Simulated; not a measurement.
## Two states of Ba2YbReO6

```xyz
10
Lattice="0.0000 4.2260 4.2260 4.2260 0.0000 4.2260 4.2260 4.2260 0.0000" Properties=species:S:1:pos:R:3 pbc="T T T"
Yb    4.2260    4.2260    4.2260
O     2.1130    4.2260    4.2260
O     4.2260    2.1130    4.2260
O     6.3390    4.2260    4.2260
O     4.2260    6.3390    4.2260
O     4.2260    4.2260    2.1130
O     4.2260    4.2260    6.3390
Ba    2.1130    2.1130    2.1130
Ba    6.3390    6.3390    6.3390
Re    0.0000    0.0000    0.0000
```

The numbers come from plane-wave PAW DFT: PBE, with U_eff = 4.14 eV on Yb f (all-electron-ortho-atomic projectors), 420 eV, 4×4×4 Γ-centred k points, gaussian occupations (width 0.0469 eV). Nothing was relaxed. The cell carries a charge of -1 e on a uniform background.

State A: Yb1 up, Re10 up (collinear spin). State B: Yb1 up, Re10 down (collinear spin).

Question: Compare the two self-consistent states.

Answer: State B is lower by 4.1 meV an atom at zero smearing. So small a gap isn't resolved on this mesh where a state is a metal.

| state | free energy (meV/atom) | largest moment in a small sphere (μB) | net moment (μB/cell) | gap on mesh (eV) | pressure (GPa) | largest force (eV/Å) |
| --- | --- | --- | --- | --- | --- | --- |
| A | 3.9 | 1.47 | 3.91 | metal | n/a | 2.59 |
| B | 0.0 | 1.46 | 2.00 | 0.17 | n/a | 2.65 |

Origin: a known structure type with other elements, at an estimated volume, so it need not be a known compound. Caveats: no spin-orbit coupling, which can shift this gap by tenths of an eV; atoms or cell far from equilibrium; charged cell with a uniform background; another magnetic order, which this cell may not hold, can open a gap; the k mesh is coarse if the cell is a metal.

Cost: of two timed runs behind this (inputs of 10 atoms), the shorter took 1.7 min of wall time and the longer 2 min, on 2 threads (processor not recorded). The program was a development build.
